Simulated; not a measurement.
Structure: MgCl2 (1T monolayer), at its r2SCAN minimum. In-plane lattice: a = 3.640 Å, b = 3.640 Å, γ = 120.0°; thickness between the outer nuclei 2.73 Å. Mg has 6 Cl at 2.51 Å; Cl has 3 Mg at 2.51 Å.

```yaml
crystal:
  lattice:
    - [3.63965, 0.00000, 0.00000]
    - [-1.81982, 3.15203, 0.00000]
    - [0.00000, 0.00000, 29.38985]
  atoms:
    - { symbol: Mg, position: [0.00000, 0.00000, 0.30623] }
    - { symbol: Cl, position: [0.33333, 0.66667, 0.35273] }
    - { symbol: Cl, position: [0.66667, 0.33333, 0.25973] }
```
Periodic in the plane only; c spans the vacuum.

3 runs of a plane-wave code on this cell differ in the functional (and in the settings that go with it). Levels are in eV from each run's valence top; v1 is the last filled band, c1 the first empty one.

Run A, mean stress 0.0 N/m (compression positive):
```tsv
point	v4	v3	v2	v1	c1	c2
Γ	-0.40	-0.26	0.00	0.00	7.04	8.09
M	-1.07	-0.93	-0.41	-0.37	7.80	8.92
K	-2.22	-1.48	-0.45	-0.45	8.91	10.45
```

Run B, mean stress +0.1 N/m (compression positive):
```tsv
point	v4	v3	v2	v1	c1	c2
Γ	-0.42	-0.29	0.00	0.00	8.20	9.31
M	-1.14	-1.02	-0.46	-0.39	9.20	10.29
K	-2.39	-1.59	-0.50	-0.50	10.35	11.87
```

Run C, mean stress +0.1 N/m (compression positive):
```tsv
point	v4	v3	v2	v1	c1	c2
Γ	-0.41	-0.28	0.00	0.00	7.47	8.60
M	-1.13	-1.01	-0.45	-0.39	8.44	9.54
K	-2.36	-1.57	-0.49	-0.49	9.58	11.11
```

Question: Match the runs to r2SCAN, HSE06, PBE0.

Answer: A is r2SCAN, B is PBE0, C is HSE06. In order of the gap: r2SCAN 7.04, HSE06 7.47, PBE0 8.20 eV.

(Calculated; spin-unpolarised; the phase may be known or hypothetical.)

The program warns that its thresholds are loose for a hybrid's stress.

The meshes of the hybrids are coarse, so their gaps aren't converged to the digits shown.

Wall times with 3 atoms in the input: PBE band structure, 4.2 s on 2 threads; PBE relaxation, 5.7 s on one NVIDIA H100 GPU, with 2 threads; r2SCAN single point, 7.4 s on 2 threads; r2SCAN relaxation, 11 s on one NVIDIA H100 GPU, with 2 threads; PBE0 single point, 21 s on one NVIDIA H100 GPU, with 2 threads; HSE06 single point, 27 s on one NVIDIA H100 GPU, with 2 threads. They ran on 2 threads of AMD EPYC 7R13 (Zen 3), plus one NVIDIA H100 GPU for 4 of the runs. Each time covers all that its run computed. The hosts were shared with other jobs. The program was a development build.
